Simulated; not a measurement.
The system is NbW.

```
Nb W
1.0
     0.00000    2.67934    2.67934
     2.67934    0.00000    2.67934
     2.67934    2.67934    0.00000
Nb W
1 1
Direct
  0.00000 0.00000 0.00000
  0.50000 0.50000 0.50000
```

The cell was built by a generator and needn't be a form met in nature.

| Property | Result |
| --- | --- |
| Program | unnamed code |
| Task | relaxation of cell and atoms |
| Functional | HSEsol |
| Potentials or basis | built-in PAW |
| Cutoff | 420 eV (not typed: the program's choice for these potentials) |
| k mesh | 5 × 5 × 5 |
| Occupations | fermi-dirac, width 0.05 eV |
| Spin | no spin polarisation |

At the start: volume 19.23 Å³/atom.

How do energy, volume and symmetry change on relaxing?

It ends after 5 steps and the volume is 18.29 Å³/atom (-4.9 %); space group Fm-3m (No. 225, to 0.05 Å).

The path:
| step | energy change (eV) | largest force (eV/Å) | volume (Å³) |
| --- | --- | --- | --- |
| 1 | 0.0000 | 0.0000 | 38.47 |
| 2 | -0.0543 | 0.0000 | 36.83 |
| 3 | -0.0553 | 0.0000 | 36.57 |
| 4 | -0.0553 | 0.0000 | 36.58 |
| 5 | -0.0547 | 0.0000 | 36.58 |

Final structure:
```xyz
2
Lattice="0.0000 2.6348 2.6348 2.6348 0.0000 2.6348 2.6348 2.6348 0.0000" Properties=species:S:1:pos:R:3 pbc="T T T"
Nb    0.0000    0.0000    0.0000
W     2.6348    2.6348    2.6348
```

Caveat: the k mesh is coarse (spacing up to 0.41 Å⁻¹), so the values aren't converged, least of all with exact exchange; the plane-wave basis is chosen anew once the cell has moved, so the energies of steps on either side of that aren't comparable; the PAW data sets come from PBE, with cores solved anew for the run's functional, which leaves a small shift of forces and pressure.

Timing: a run of the HSEsol cell relaxation behind this (2 atoms in its input) needed 61 s of wall time on 2 threads of Arm Neoverse V1, with a peak memory of 0.89 GiB. Launch command: `dft run input.yaml --threads 2 --pin off --max-ram 5632MiB --backend cpu --events-out ev --progress --plain --runs-dir out`. The host was shared, so the time is rough. The program was a development build.
